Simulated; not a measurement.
# Relaxing manganese (bcc)

Theory: DFT, RPBE, plane waves (420 eV) with PAW, scalar-relativistic. The PAW files were generated under PBE, with cores re-solved for the functional.

k-point mesh 15×15×15, Fermi-Dirac smearing 0.05 eV, starting moments 3.00 μB. Cell and atoms relax.

Starting structure:

```cif
data_structure
_symmetry_space_group_name_H-M 'P 1'
_symmetry_Int_Tables_number 1
_cell_length_a 2.4805
_cell_length_b 2.4805
_cell_length_c 2.4805
_cell_angle_alpha 109.471
_cell_angle_beta 109.471
_cell_angle_gamma 109.471
_cell_volume 11.75
loop_
_atom_site_label
_atom_site_type_symbol
_atom_site_fract_x
_atom_site_fract_y
_atom_site_fract_z
_atom_site_occupancy
Mn1 Mn 0.00000 0.00000 0.00000 1
```

Question: The pressure at the start is -10.1 GPa. By how much does the volume change?

Answer: From 11.75 to 11.17 Å³ per atom, -5.0 %. The final cell has a = 2.816 Å.

Question: How much energy does the relaxation gain?

Answer: 19.6 meV per atom.

Path of the relaxation (the plane waves are chosen anew near the end, which can shift the energy a little):

```csv
step,E − E(final) (meV/atom),V (Å³/atom),P (GPa),max force (eV/Å)
0,19.60,11.750,-10.09,0.000
1,1.97,11.354,-3.72,0.000
2,-0.27,11.135,0.72,0.000
3,-0.33,11.168,0.01,0.000
4,0.00,11.168,0.03,0.000
```

Question: Which magnetic state does it end in?

Answer: ferromagnetic, net 0.85 μB per atom; moments -0.86 μB.

Run time: the RPBE relaxation behind this took 7.4 s of wall time on 2 threads of Arm Neoverse V2. The host was shared, so the time is rough. The program was a development build.
